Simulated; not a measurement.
## CuO, a known structure type with other elements, at an estimated volume

```xyz
2
Lattice="0.0000 2.1509 2.1509 2.1509 0.0000 2.1509 2.1509 2.1509 0.0000" Properties=species:S:1:pos:R:3 pbc="T T T"
O     2.1509    2.1509    2.1509
Cu    0.0000    0.0000    0.0000
```

The numbers come from plane-wave PAW DFT: LDA, spin-orbit coupling, 420 eV, 7×7×7 Γ-centred k points, fermi-dirac occupations (width 0.1 eV). Nothing was relaxed.

The state carries no moments; the state need not be the lowest.

(1) Is it stable against the elements?

(2) Give the Bader charges.

(3) Metal or insulator?

(4) What does the stress say?

Origin: a known structure type with other elements, at an estimated volume, so it need not be a known compound. Caveats: the k mesh is coarse if the cell is a metal; atoms or cell far from equilibrium; the SCF threshold is loose for a stress.

## Answers

(1) -0.55 eV an atom against the elements' usual phases (free molecules for gases, crystals otherwise, with no correction for O₂ or N₂), so it is bound against them; other compounds may still compete. Relaxing would lower it.

(2) Bader charges in e: Cu +1.02, O -1.02. In the mean Cu gives up most and O takes most.

(3) It is a metal, with about 2.2 states/eV a cell as the mean within 0.25 eV of the Fermi level, mostly Cu d (54 %) and O p (43 %).

(4) The pressure is -21.1 GPa (compression positive), so with the atoms held at these fractions the cell would first shrink.

Run time: the run behind this (2 atoms in its input) took 16 s of wall time on 2 threads (processor not recorded). The program was a development build.
